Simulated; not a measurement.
The calculation used DFT PBE, scalar-relativistic, plane waves, PAW. All cells share a 420 eV cutoff and Γ-centred k meshes spaced about 0.3 Å⁻¹ or finer (0.25 for metals, 2π included). No spin polarisation.

All energies are static (0 K, no zero-point motion).

Two forms of ScTl2PtN3 were relaxed alike.

A.

```cif
data_structure
_symmetry_space_group_name_H-M 'P3m1'
_symmetry_Int_Tables_number 156
_cell_length_a 3.3003
_cell_length_b 3.3003
_cell_length_c 11.8204
_cell_angle_alpha 90.000
_cell_angle_beta 90.000
_cell_angle_gamma 120.000
_cell_volume 111.50
loop_
_atom_site_label
_atom_site_type_symbol
_atom_site_symmetry_multiplicity
_atom_site_Wyckoff_symbol
_atom_site_fract_x
_atom_site_fract_y
_atom_site_fract_z
_atom_site_occupancy
Sc1 Sc 1 a 0.00000 0.00000 0.39243 1
Tl1 Tl 1 b 0.33333 0.66667 0.85388 1
Tl2 Tl 1 c 0.66667 0.33333 0.15609 1
Pt1 Pt 1 b 0.33333 0.66667 0.59925 1
N1 N 1 b 0.33333 0.66667 0.30579 1
N2 N 1 c 0.66667 0.33333 0.51216 1
N3 N 1 a 0.00000 0.00000 0.68041 1
```

B.

```cif
data_structure
_symmetry_space_group_name_H-M 'Cmcm'
_symmetry_Int_Tables_number 63
_cell_length_a 8.0927
_cell_length_b 10.0466
_cell_length_c 5.3956
_cell_angle_alpha 90.000
_cell_angle_beta 90.000
_cell_angle_gamma 90.000
_cell_volume 438.68
loop_
_atom_site_label
_atom_site_type_symbol
_atom_site_symmetry_multiplicity
_atom_site_Wyckoff_symbol
_atom_site_fract_x
_atom_site_fract_y
_atom_site_fract_z
_atom_site_occupancy
Sc1 Sc 4 c 0.50000 0.90066 0.25000 1
Tl1 Tl 8 g 0.80765 0.10879 0.25000 1
Pt1 Pt 4 c 0.50000 0.31547 0.25000 1
N1 N 4 c 0.50000 0.10959 0.25000 1
N2 N 8 g 0.24497 0.84560 0.25000 1
```

Problem. Which would you expect to be lower, and how large is the difference?

Solution. A is lower, by 0.33 eV/atom. A has space group P3m1 (No. 156), 15.9 Å³/atom and a gap of 0.04 eV on its mesh; B has space group Cmcm (No. 63), 15.7 Å³/atom and no gap. Counting N atoms around Pt, Sc and Tl (those within 1.25 times the shortest such distance or 1.15 times the sum of covalent radii, 1.27 where that leaves under three; a plus sign parts nearer from farther groups; the shortest distance is added where it exceeds 1.18 times the sum of covalent radii; a slash parts the counts of unlike sites), A has Sc 3+3, Tl 3 from 2.6 Å/3 from 2.8 Å, Pt 6 and B has Sc 3+2, Tl 5, Pt 3. In A, Sc has 3 N at 2.16 Å, 3 N at 2.37 Å, 3 Pt at 3.10 Å, 6 Sc at 3.30 Å and 3 Tl at 3.38 Å; around Tl on its first site lie 3 N at 2.80 Å, 1 Pt at 3.01 Å and 6 Tl at 3.30 Å; around Pt lie 6 N at 2.13–2.17 Å, 1 Tl at 3.01 Å and 3 Sc at 3.10 Å; around N on its first site lie 3 Sc at 2.16 Å and 3 Tl at 2.60 Å; 3 more sites not described. In B, Sc has 3 N at 2.10–2.14 Å, 2 N at 2.70 Å and 4 Tl at 3.25–3.32 Å; Tl is surrounded by 2 N at 2.43–2.49 Å, 3 N at 2.68–2.77 Å, 1 Tl at 3.11 Å, 4 Pt at 3.21–3.33 Å and 2 Sc at 3.25–3.32 Å; Pt is surrounded by 3 N at 2.01–2.07 Å; N on a site of symmetry m2m has 1 Pt at 2.07 Å, 1 Sc at 2.10 Å and 2 Tl at 2.49 Å; 1 more site not described. Both come from trial cells of a structure search.

No dispersion correction is applied, so the spacing and binding between layers, chains or molecules are poorly described (P3m1), and this can change margins and order among such cells. These runs have no spin–orbit coupling, which can matter for Pt and Tl. Trial moments fell under 0.15 μB along the way in Cmcm; another start might hold them. Small gaps are read on the mesh alone, and bands can cross between its points. With atoms moved at random, A (by 8 meV/atom) fell into a lower structure. B had no clear such test and can be a saddle point.

Wall-clock times, where recorded: PBE single point (2 runs, 14 atoms), 58 to 67 s each on one thread; PBE cell relaxation (2 runs, 7 to 14 atoms), 2.7 to 12 min each on one thread; PBE phonon run, 25 min on 3 threads. They ran on Intel Xeon 6975P-C (Granite Rapids). Launch command of the longest: `dft run input.yaml --threads 3 --pin off --max-ram 7680MiB --backend cpu --events-out ev --progress --plain --runs-dir out`. The times give a sense of scale, and aren't a controlled comparison. The hosts were shared, so the times are rough. The program was a development build.
